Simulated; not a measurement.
All numbers below come from DFT PBE, scalar-relativistic, plane waves, PAW. Cutoff 420 eV, Γ-centred 6×6×6 mesh (8-atom cell), Gaussian smearing of 0.02 eV, no spin polarisation.

The zero of energy is the elements' standard structures at the same level; no fitted shifts are applied.

**Question.** Find a candidate cubic narrow-gap semiconductor made of Al, Ga and Sb, with a gap near 0.4 eV, a formation energy near −0.17 eV/atom and a density near 4.39 g/cm³, in a cell of 8 atoms. Its symmetry should be P-43m (No. 215).

**Answer.** Al3GaSb4, space group P-43m (No. 215). Al has 4 Sb at 2.70 Å; around Ga lie 4 Sb at 2.70 Å; Sb is surrounded by 3 Al at 2.70 Å and 1 Ga at 2.70 Å.

```cif
data_structure
_symmetry_space_group_name_H-M 'P-43m'
_symmetry_Int_Tables_number 215
_cell_length_a 6.2248
_cell_length_b 6.2248
_cell_length_c 6.2248
_cell_angle_alpha 90.000
_cell_angle_beta 90.000
_cell_angle_gamma 90.000
_cell_volume 241.20
loop_
_atom_site_label
_atom_site_type_symbol
_atom_site_symmetry_multiplicity
_atom_site_Wyckoff_symbol
_atom_site_fract_x
_atom_site_fract_y
_atom_site_fract_z
_atom_site_occupancy
Al1 Al 3 d 0.50000 0.00000 0.00000 1
Ga1 Ga 1 b 0.50000 0.50000 0.50000 1
Sb1 Sb 4 e 0.24990 0.75010 0.24990 1
```

- Volume per atom: 30.15 Å³
- Density: 4.39 g/cm³
- Energy over the elements: −0.169 eV/atom
- Gap on the 6×6×6 mesh of the 8-atom cell: 0.40 eV

The cell was found from a structure generator's guess, not taken from experiment. The answer needn't be unique; the calculation gave this one.

Spin–orbit coupling, which can matter for Sb, is left out. Kohn–Sham gaps at this level usually fall short of measured ones. The missing spin–orbit coupling can work the other way here. A later test with randomly moved atoms came back to the same energy, though modes that don't fit the test's cell weren't probed.

Wall time of the runs with 8 atoms in the input, where recorded: PBE single point, 8.2 s; PBE cell relaxation (2 runs), 64 to 66 s each. They ran on one thread of Intel Xeon Platinum 8259CL (Skylake/Cascade Lake). Launch command: `dft run input.yaml --threads 1 --pin off --max-ram 2560MiB --backend cpu --events-out ev --progress --plain --runs-dir out`. Each time covers all that its run computed. The hosts were shared, and the program was a development build.
